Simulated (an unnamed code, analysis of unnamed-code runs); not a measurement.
# Migration in SrCl2 (Fm-3m): F_i hop between interstitial places, charge −1

Wanted: path and barrier of a jump of F in SrCl2 (Fm-3m) at charge −1. The case: F_i hop between interstitial places, in a cell of 54 host atoms with 1 F put in.

Program: the unnamed code. Level of theory: plane-wave PAW DFT, PBEsol; nudged elastic band between two relaxed defect structures at fixed charge in a uniform background. Results are calculated unless marked as measured.

## (1) The structure

The cell holds 55 atoms: 18 Sr, 36 Cl and 1 F. Cell: a = 9.769 Å, b = 14.653 Å, c = 14.653 Å, α = 60.0°, β = 60.0°, γ = 60.0°. It derives from SrCl2 (space group Fm-3m). Nearest the centre at fractional (0.250, 0.167, 0.833): F55 at 0.86 Å, Cl3 at 2.99 Å, Cl8 at 2.99 Å, Cl26 at 2.99 Å, Cl36 at 2.99 Å, Cl35 at 2.99 Å, Cl18 at 2.99 Å, Cl9 at 2.99 Å. The cell carries charge −1.

The cell's shortest repeat is 9.8 Å.

## (2) Relaxation of the start point, charge −1

A barrier is counted from a minimum, so both ends are relaxed first. Small random displacements break the symmetry of the ideal sites, so that the defect can distort if it gains by it. The charge of −1 is set by the electron count, and a uniform background keeps the cell neutral.

qm1.start/input.yaml reads:

```yaml
crystal:
  lattice:
    - [0.0, 6.90765835, 6.90765835]
    - [10.36148752, 0.0, 10.36148752]
    - [10.36148752, 10.36148752, 0.0]
  atoms:
    - { symbol: Sr, position: [0.0, 0.0, 0.0] }
    - { symbol: Cl, position: [0.375, 0.25, 0.25] }
    - { symbol: Cl, position: [0.125, 0.08333333, 0.08333333] }
    - { symbol: Sr, position: [0.0, 0.0, 0.33333333] }
    - { symbol: Cl, position: [0.375, 0.25, 0.58333333] }
    - { symbol: Cl, position: [0.125, 0.08333333, 0.41666667] }
    - { symbol: Sr, position: [0.0, 0.0, 0.66666667] }
    - { symbol: Cl, position: [0.375, 0.25, 0.91666667] }
    - { symbol: Cl, position: [0.125, 0.08333333, 0.75] }
    - { symbol: Sr, position: [0.0, 0.33333333, 0.0] }
    - { symbol: Cl, position: [0.375, 0.58333333, 0.25] }
    - { symbol: Cl, position: [0.125, 0.41666667, 0.08333333] }
    - { symbol: Sr, position: [0.0, 0.33333333, 0.33333333] }
    - { symbol: Cl, position: [0.375, 0.58333333, 0.58333333] }
    - { symbol: Cl, position: [0.125, 0.41666667, 0.41666667] }
    - { symbol: Sr, position: [0.0, 0.33333333, 0.66666667] }
    - { symbol: Cl, position: [0.375, 0.58333333, 0.91666667] }
    - { symbol: Cl, position: [0.125, 0.41666667, 0.75] }
    - { symbol: Sr, position: [0.0, 0.66666667, 0.0] }
    - { symbol: Cl, position: [0.375, 0.91666667, 0.25] }
    - { symbol: Cl, position: [0.125, 0.75, 0.08333333] }
    - { symbol: Sr, position: [0.0, 0.66666667, 0.33333333] }
    - { symbol: Cl, position: [0.375, 0.91666667, 0.58333333] }
    - { symbol: Cl, position: [0.125, 0.75, 0.41666667] }
    - { symbol: Sr, position: [0.0, 0.66666667, 0.66666667] }
    - { symbol: Cl, position: [0.375, 0.91666667, 0.91666667] }
    - { symbol: Cl, position: [0.125, 0.75, 0.75] }
    - { symbol: Sr, position: [0.5, 0.0, 0.0] }
    - { symbol: Cl, position: [0.875, 0.25, 0.25] }
    - { symbol: Cl, position: [0.625, 0.08333333, 0.08333333] }
    - { symbol: Sr, position: [0.5, 0.0, 0.33333333] }
    - { symbol: Cl, position: [0.875, 0.25, 0.58333333] }
    - { symbol: Cl, position: [0.625, 0.08333333, 0.41666667] }
    - { symbol: Sr, position: [0.5, 0.0, 0.66666667] }
    - { symbol: Cl, position: [0.875, 0.25, 0.91666667] }
    - { symbol: Cl, position: [0.625, 0.08333333, 0.75] }
    - { symbol: Sr, position: [0.5, 0.33333333, 0.0] }
    - { symbol: Cl, position: [0.875, 0.58333333, 0.25] }
    - { symbol: Cl, position: [0.625, 0.41666667, 0.08333333] }
    - { symbol: Sr, position: [0.5, 0.33333333, 0.33333333] }
    - { symbol: Cl, position: [0.875, 0.58333333, 0.58333333] }
    - { symbol: Cl, position: [0.625, 0.41666667, 0.41666667] }
    - { symbol: Sr, position: [0.5, 0.33333333, 0.66666667] }
    - { symbol: Cl, position: [0.875, 0.58333333, 0.91666667] }
    - { symbol: Cl, position: [0.625, 0.41666667, 0.75] }
    - { symbol: Sr, position: [0.5, 0.66666667, 0.0] }
    - { symbol: Cl, position: [0.875, 0.91666667, 0.25] }
    - { symbol: Cl, position: [0.625, 0.75, 0.08333333] }
    - { symbol: Sr, position: [0.5, 0.66666667, 0.33333333] }
    - { symbol: Cl, position: [0.875, 0.91666667, 0.58333333] }
    - { symbol: Cl, position: [0.625, 0.75, 0.41666667] }
    - { symbol: Sr, position: [0.5, 0.66666667, 0.66666667] }
    - { symbol: Cl, position: [0.875, 0.91666667, 0.91666667] }
    - { symbol: Cl, position: [0.625, 0.75, 0.75] }
    - { symbol: F, position: [0.1875, 0.208333, 0.875] }
total_charge: -1
basis:
  ecutwfc: 420
  xc_grid: 2
hamiltonian:
  xc: pbesol
kpoints:
  mp_grid: { grid: [1, 1, 1], shift: [0.25, 0.25, 0.25] }
scf:
  occupations: { method: fixed }
  max_iter: 150
output:
  forces: true
relax:
  f_tol: 0.02
  max_steps: 70
  random_displacement: { amplitude: 0.03, seed: 1905 }
```

Command:

```console
dft run input.yaml --threads 32 --pin off --max-ram 84787MiB --backend cuda --events-out ev --progress --plain --runs-dir out --max-vram 78GiB
```

Numbers of over 12 decimals in the logs are rounded to 6 here.

What it wrote:

```text
[... repeated set-up lines and file paths are left out, and long positions are rounded to six places ...]
The last accepted step is kept in <dir> (removed where the run ends without a failure and the disk answers)
Engine: dft, aarch64-unknown-linux-gnu
Pseudopotentials: kind: paw
Pseudopotential: Sr, paw, valence charge 10, recommended cutoff 420 eV (normal), Sr.paw
Pseudopotential: Cl, paw, valence charge 7, recommended cutoff 420 eV (normal), Cl.paw
Pseudopotential: F, paw, valence charge 7, recommended cutoff 420 eV (normal), F.paw
Functional definition: PBEsol
  exchange = pbesol_x
  correlation = pbesol_c
[...]
Crystal: 55 atoms, lattice volume = 1483.218 Å³
Basis set: ecut = 420 eV, 29085 PW (Γ), exchange–correlation on 144×200×200 points (8 copies of the dense FFT grid, shifted against one another)
Bands: 275, of which v1, the nominal top of the filled ones, is band 220 counted from 1 (219 counted from 0)
Symmetry: 1 space group operations
k-points: 1
Non-local potential: Sr, projectors of the file, l = 0: 3, l = 1: 2, l = 2: 2
Non-local potential: Cl, projectors of the file, l = 0: 2, l = 1: 2, l = 2: 2
Non-local potential: F, projectors of the file, l = 0: 2, l = 1: 2, l = 2: 1
PAW form: soft (Blöchl's): semilocal exchange-correlation on the pseudo side does not see the compensation charge
PAW frozen core: Sr, regenerated for the run's functional, and the local potential with it (the file was generated under x = pbe(κ = 0.804, μ = 0.219515), c = pbe(β = 0.066725))
PAW frozen core: Cl, regenerated for the run's functional, and the local potential with it (the file was generated under x = pbe(κ = 0.804, μ = 0.219515), c = pbe(β = 0.066725))
PAW frozen core: F, regenerated for the run's functional, and the local potential with it (the file was generated under x = pbe(κ = 0.804, μ = 0.219515), c = pbe(β = 0.066725))
PAW one-centre angular grid: Sr, 110 points (default); XC on 64 Gauss nodes
PAW one-centre angular grid: Cl, 110 points (default); XC on 64 Gauss nodes
PAW one-centre angular grid: F, 110 points (default); XC on 64 Gauss nodes
Initial density: superposition of atomic densities (neutral atoms scaled as one to the charged cell's electrons: chi_scale 0, normalization atom), corrected by the library's trained network
Initial wavefunctions: pseudopotential atomic-orbital guess
[...]
Functional: x = pbesol(κ = 0.804, μ = 0.123457), c = pbesol(β = 0.046)
SCF iter   1: F=—  HF=-101977.542816 eV  |F-HF|=—  |Δ(HF+E_count)|=         —  Δρ=5.21e-3  dr2=5.68e-1  ethr=1.77e-3  ⟨swp⟩=7.0  Hψ=1132  notcnv=0  defer=51
preconditioner: auto → Resta (q_TF=auto, 2.228 Å⁻¹)  ε∞=2.9  [insulator: Δε(μ)=3.534 eV  Ē_g=14.076 eV  n_scr=280 (ndim 8)  ℏωp=19.4 eV  f_vac=0.084  ε∞_Penn≈2.9]
SCF iter   2: F=—  HF=-101977.381866 eV  |F-HF|=—  |Δ(HF+E_count)|=   1.61e-1  Δρ=2.06e-3  dr2=8.01e-2  ethr=1.29e-4  ⟨swp⟩=5.0  Hψ=413  notcnv=0  defer=53
[...]
SCF iter   7: F=-101977.370600 eV  HF=-101977.370596 eV  |F-HF|=3.69e-6  |Δ(HF+E_count)|=   9.49e-5  Δρ=7.36e-6  dr2=1.33e-6  ethr=2.27e-9  ⟨swp⟩=5.0  Hψ=932  notcnv=0
SCF 1 converged in 7 iterations: F = -101977.370600 eV  dr2 = 1.33e-6
  greatest PAW one-centre occupation: 0.986 electrons in one spin orbital (limit 2), on the Sr atom at site 36 (counted from 0), in its partial waves of l = 0
relax step   1: F+E_penalty+E_count = -101977.37059995 eV  Δ(F+E_penalty+E_count) = +0.000e0 eV  max|allowed force component| = 1.672e0 eV/Å  Δτ_max = 0.0000 Å  (7 SCF iters, dr2 threshold 1.00e-5 eV, accepted)
[... the SCF cycles and remarks between the steps are left out from here to the last step ...]
relax step   2: F+E_penalty+E_count = -101978.44425804 eV  Δ(F+E_penalty+E_count) = -1.074e0 eV  max|allowed force component| = 8.631e-1 eV/Å  Δτ_max = 0.1949 Å  (6 SCF iters, dr2 threshold 1.00e-4 eV, accepted)
[...]
SCF 3 converged in 6 iterations: F = -101978.695315 eV  dr2 = 5.80e-6
relax step   3: F+E_penalty+E_count = -101978.69531456 eV  Δ(F+E_penalty+E_count) = -2.511e-1 eV  max|allowed force component| = 3.362e-1 eV/Å  Δτ_max = 0.1933 Å  (6 SCF iters, dr2 threshold 4.66e-5 eV, accepted)
[...]
SCF 4 converged in 6 iterations: F = -101978.753148 eV  dr2 = 2.35e-6
[...]
SCF 5 converged in 6 iterations: F = -101978.771945 eV  dr2 = 1.79e-6
[...]
SCF 6 converged in 7 iterations: F = -101978.793356 eV  dr2 = 1.85e-7
[...]
SCF 7 converged in 6 iterations: F = -101978.818899 eV  dr2 = 1.96e-6
[...]
SCF 8 converged in 6 iterations: F = -101978.820752 eV  dr2 = 3.04e-6
[...]
SCF 9 converged in 5 iterations: F = -101978.884581 eV  dr2 = 3.66e-5
[...]
SCF 10 converged in 7 iterations: F = -101978.891881 eV  dr2 = 3.90e-8
[...]
SCF 11 converged in 7 iterations: F = -101978.891460 eV  dr2 = 8.47e-9
[...]
SCF 12 converged in 6 iterations: F = -101978.892280 eV  dr2 = 6.52e-8
[...]
SCF converged after 6 iterations
[...]
F+E_penalty+E_count = -101978.89227990 eV   max|allowed force component| = 5.318e-3 eV/Å
  atoms:
    - { symbol: Sr, position: [0.000703, -0.002241, 0.001059] }
    - { symbol: Cl, position: [0.373699, 0.250994, 0.252047] }
    - { symbol: Cl, position: [0.124504, 0.073650, 0.089870] }
    - { symbol: Sr, position: [-0.000880, 0.001018, 0.333939] }
    - { symbol: Cl, position: [0.369307, 0.248865, 0.577458] }
    - { symbol: Cl, position: [0.126595, 0.083670, 0.417284] }
    - { symbol: Sr, position: [0.000305, 0.002831, 0.666359] }
    - { symbol: Cl, position: [0.401114, 0.245149, 0.935253] }
    - { symbol: Cl, position: [0.122340, 0.081779, 0.751369] }
    - { symbol: Sr, position: [0.046017, 0.313616, -0.029190] }
    - { symbol: Cl, position: [0.372791, 0.582971, 0.249744] }
    - { symbol: Cl, position: [0.123792, 0.418380, 0.083472] }
    - { symbol: Sr, position: [-0.007434, 0.333519, 0.334628] }
    - { symbol: Cl, position: [0.369911, 0.581936, 0.586709] }
    - { symbol: Cl, position: [0.121856, 0.416954, 0.416071] }
    - { symbol: Sr, position: [-0.007791, 0.333380, 0.667710] }
    - { symbol: Cl, position: [0.373442, 0.587378, 0.916976] }
    - { symbol: Cl, position: [0.095274, 0.443805, 0.733801] }
    - { symbol: Sr, position: [-0.002782, 0.665037, 0.001111] }
    - { symbol: Cl, position: [0.372680, 0.916366, 0.251124] }
    - { symbol: Cl, position: [0.124316, 0.748202, 0.084517] }
    - { symbol: Sr, position: [-0.003035, 0.665696, 0.333379] }
    - { symbol: Cl, position: [0.375493, 0.916675, 0.583379] }
    - { symbol: Cl, position: [0.124297, 0.750188, 0.416434] }
    - { symbol: Sr, position: [-0.007163, 0.678349, 0.663093] }
    - { symbol: Cl, position: [0.375062, 0.912950, 0.918074] }
    - { symbol: Cl, position: [0.123103, 0.753972, 0.749391] }
    - { symbol: Sr, position: [0.494712, 0.003044, -0.001016] }
    - { symbol: Cl, position: [0.880950, 0.247507, 0.247049] }
    - { symbol: Cl, position: [0.632510, 0.075240, 0.091580] }
    - { symbol: Sr, position: [0.500564, -0.000817, 0.333809] }
    - { symbol: Cl, position: [0.865110, 0.249962, 0.586721] }
    - { symbol: Cl, position: [0.625372, 0.082510, 0.416408] }
    - { symbol: Sr, position: [0.493210, 0.002310, 0.669100] }
    - { symbol: Cl, position: [0.866911, 0.246722, 0.916816] }
    - { symbol: Cl, position: [0.632640, 0.073853, 0.752110] }
    - { symbol: Sr, position: [0.502238, 0.340554, 0.006058] }
    - { symbol: Cl, position: [0.869812, 0.583203, 0.251508] }
    - { symbol: Cl, position: [0.638794, 0.417047, 0.081176] }
    - { symbol: Sr, position: [0.506486, 0.333282, 0.330345] }
    - { symbol: Cl, position: [0.864069, 0.590485, 0.576840] }
    - { symbol: Cl, position: [0.618824, 0.414232, 0.420745] }
    - { symbol: Sr, position: [0.453538, 0.314271, 0.697153] }
    - { symbol: Cl, position: [0.878580, 0.585613, 0.913668] }
    - { symbol: Cl, position: [0.618874, 0.419257, 0.751912] }
    - { symbol: Sr, position: [0.506369, 0.664967, -0.000453] }
    - { symbol: Cl, position: [0.876041, 0.912322, 0.254569] }
    - { symbol: Cl, position: [0.621962, 0.750391, 0.085693] }
    - { symbol: Sr, position: [0.496140, 0.662867, 0.337888] }
    - { symbol: Cl, position: [0.871557, 0.922658, 0.580846] }
    - { symbol: Cl, position: [0.618516, 0.751430, 0.415263] }
    - { symbol: Sr, position: [0.497570, 0.664788, 0.665784] }
    - { symbol: Cl, position: [0.873029, 0.915784, 0.918654] }
    - { symbol: Cl, position: [0.622581, 0.752315, 0.748704] }
    - { symbol: F, position: [0.253037, 0.219344, 0.835924] }
```

The job ended after 6.3 s (1 × NVIDIA GB200 with 32 threads of Arm Neoverse V2, shared host; peak memory 1.4 GiB).

The steps of the relaxation:

```tsv
step	energy less that of the first step (eV)	largest force component (eV/Å)
1	0.0000	1.6721
2	-1.0737	0.8631
3	-1.3247	0.3362
4	-1.3825	0.1453
5	-1.4013	0.0739
6	-1.4228	0.1447
7	-1.4483	0.1881
8	-1.4502	0.3287
9	-1.5140	0.0771
10	-1.5213	0.0112
11	-1.5209	0.0369
12	-1.5217	0.0053
```

Relaxation step 11 was tried and not accepted.

The atoms that moved most (Å, from the sites as typed, ahead of the random displacement, the mean shift of all atoms taken out):

```tsv
atom	dx	dy	dz	length
F55	-0.288	0.051	0.571	0.642
Sr43	0.121	-0.002	-0.514	0.528
Sr10	-0.504	0.019	0.118	0.518
Cl8	0.145	0.376	0.134	0.425
Cl18	0.116	-0.370	0.080	0.396
Sr37	0.140	0.082	0.094	0.188
Cl30	0.004	0.141	-0.028	0.144
Sr25	0.087	-0.083	0.076	0.142
```

Neighbours of F55 at the end:

```tsv
atom	distance (Å)
Sr43	2.412
Sr10	2.418
Cl8	2.749
Cl18	2.784
Cl36	3.156
Cl3	3.169
Cl35	3.207
Cl5	3.221
```

Read from the output:

```yaml
free_energy: -101978.8923 eV
r_m_s_move_of_the_farther_half_of_the_atoms: 0.06460 Å
largest_move_from_the_ideal_geometry_of_this_structure_a_common_shift_of_the_far_atoms_taken_out: 0.6530 Å
```

The relaxation gained 1.522 eV and ended with a largest force component of 0.0053 eV/Å.

## (3) Relaxation of the end point, charge −1

The end point is relaxed in the same cell and settings, so that the two energies compare. Atoms more than 3.2 Å from the middle of the hop start where the first relaxation left them, the nearer ones on or close to their ideal places, with small random displacements.

qm1.end/input.yaml reads:

```yaml
crystal:
  lattice:
    - [0.0, 6.90765835, 6.90765835]
    - [10.36148752, 0.0, 10.36148752]
    - [10.36148752, 10.36148752, 0.0]
  atoms:
    - { symbol: Sr, position: [0.00272593, -0.00353986, 0.00102522] }
    - { symbol: Cl, position: [0.37572197, 0.24969562, 0.25201269] }
    - { symbol: Cl, position: [0.125, 0.08333333, 0.08333333] }
[... 1 atom line left out ...]
    - { symbol: Cl, position: [0.375, 0.25, 0.58333333] }
[... 2 atom lines left out ...]
    - { symbol: Cl, position: [0.375, 0.25, 0.91666667] }
    - { symbol: Cl, position: [0.125, 0.08333333, 0.75] }
    - { symbol: Sr, position: [0.04803931, 0.31231779, -0.02922417] }
[... 7 atom lines left out ...]
    - { symbol: Cl, position: [0.125, 0.41666667, 0.75] }
[... 7 atom lines left out ...]
    - { symbol: Cl, position: [0.375, 0.91666667, 0.91666667] }
[... 7 atom lines left out ...]
    - { symbol: Sr, position: [0.49523307, 0.00101141, 0.66906633] }
    - { symbol: Cl, position: [0.875, 0.25, 0.91666667] }
    - { symbol: Cl, position: [0.625, 0.08333333, 0.75] }
[... 6 atom lines left out ...]
    - { symbol: Sr, position: [0.45556101, 0.31297288, 0.69711923] }
[... 11 atom lines left out ...]
    - { symbol: F, position: [0.3125, 0.125, 0.7917] }
total_charge: -1
basis:
  ecutwfc: 420
  xc_grid: 2
hamiltonian:
  xc: pbesol
kpoints:
  mp_grid: { grid: [1, 1, 1], shift: [0.25, 0.25, 0.25] }
scf:
  occupations: { method: fixed }
  max_iter: 150
output:
  forces: true
relax:
  f_tol: 0.02
  max_steps: 70
  random_displacement: { amplitude: 0.01, seed: 1905 }
```

What it wrote:

```text
[...]
Crystal: 55 atoms, lattice volume = 1483.218 Å³
Basis set: ecut = 420 eV, 29085 PW (Γ), exchange–correlation on 144×200×200 points (8 copies of the dense FFT grid, shifted against one another)
Bands: 275, of which v1, the nominal top of the filled ones, is band 220 counted from 1 (219 counted from 0)
Symmetry: 1 space group operations
k-points: 1
[...]
SCF iter   1: F=—  HF=-101977.000857 eV  |F-HF|=—  |Δ(HF+E_count)|=         —  Δρ=5.33e-3  dr2=5.47e-1  ethr=1.77e-3  ⟨swp⟩=7.0  Hψ=1132  notcnv=0  defer=52
[...]
SCF iter   2: F=—  HF=-101976.852320 eV  |F-HF|=—  |Δ(HF+E_count)|=   1.49e-1  Δρ=1.89e-3  dr2=7.09e-2  ethr=1.24e-4  ⟨swp⟩=5.0  Hψ=503  notcnv=0  defer=53
[...]
SCF iter   7: F=-101976.844862 eV  HF=-101976.844861 eV  |F-HF|=1.71e-6  |Δ(HF+E_count)|=   5.24e-5  Δρ=7.15e-6  dr2=1.16e-6  ethr=2.27e-9  ⟨swp⟩=4.0  Hψ=830  notcnv=0
[...]
SCF converged after 7 iterations
[...]
--- Relaxed structure (6 steps of the walk, 6 accepted, 0 SCFs on fresh bases) ---
  F+E_penalty+E_count = -101978.88382357 eV   max|allowed force component| = 1.398e-2 eV/Å
  atoms:
    - { symbol: Sr, position: [0.001180, -0.002230, 0.001382] }
    - { symbol: Cl, position: [0.375335, 0.249617, 0.247695] }
    - { symbol: Cl, position: [0.123236, 0.079958, 0.087133] }
    [... 4 atoms left out ...]
    - { symbol: Cl, position: [0.372865, 0.246711, 0.925758] }
    - { symbol: Cl, position: [0.114738, 0.081096, 0.753084] }
    - { symbol: Sr, position: [0.005133, 0.329163, -0.002946] }
    [... 7 atoms left out ...]
    - { symbol: Cl, position: [0.109504, 0.421469, 0.750959] }
    [... 7 atoms left out ...]
    - { symbol: Cl, position: [0.371952, 0.908705, 0.926041] }
    [... 8 atoms left out ...]
    - { symbol: Cl, position: [0.872876, 0.246564, 0.918792] }
    - { symbol: Cl, position: [0.671614, 0.064088, 0.756200] }
    [... 6 atoms left out ...]
    - { symbol: Sr, position: [0.471344, 0.302346, 0.685070] }
    [... 11 atoms left out ...]
    - { symbol: F, position: [0.335740, 0.163840, 0.779904] }
```

Wall time 3.4 s (1 × NVIDIA GB200 with 32 threads); peak memory 1.4 GiB; 15 s of CPU time.

Relaxation path:

```tsv
step	energy less that of the first step (eV)	largest force component (eV/Å)
1	0.0000	1.7808
2	-1.5087	0.7242
3	-1.8452	0.3317
4	-1.9688	0.2222
5	-2.0361	0.0604
6	-2.0390	0.0140
```

The atoms that moved most (Å, from the sites as typed, ahead of the random displacement):

```tsv
atom	dx	dy	dz	length
F55	0.281	0.039	0.564	0.632
Sr34	0.460	0.036	0.135	0.480
Sr10	0.448	-0.023	-0.120	0.464
Cl36	-0.134	0.387	0.124	0.428
Cl5	-0.134	-0.365	0.071	0.395
Sr43	-0.234	-0.015	0.000	0.235
Sr37	-0.153	-0.099	-0.091	0.204
Sr7	-0.151	0.076	0.059	0.179
```

Neighbours of F55 at the end:

```tsv
atom	distance (Å)
Sr43	2.415
Sr34	2.419
Cl36	2.756
Cl5	2.775
Cl8	3.160
Cl26	3.181
Cl9	3.198
Cl18	3.211
```

Numbers from this step:

| Property | Result |
| --- | --- |
| free energy | -101978.8838 eV |
| r.m.s. move of the farther half of the atoms | 0.06479 Å |
| largest move from the ideal geometry of this structure, a common shift of the far atoms taken out | 0.6569 Å |

The relaxation gained 2.039 eV and ended with a largest force component of 0.014 eV/Å. The end lies 0.008 eV above the start.

[end of part 1 of 3]

[Logs are printed without paths, hosts, clocks, repeated set-up lines and the standing remarks that a program may print on its own settings, such as how far it seeks lower states.]

[Hosts, paths, dates, database ids (printed as entryN), source tags and the programs' standing remarks are cut or masked in the printed files.]
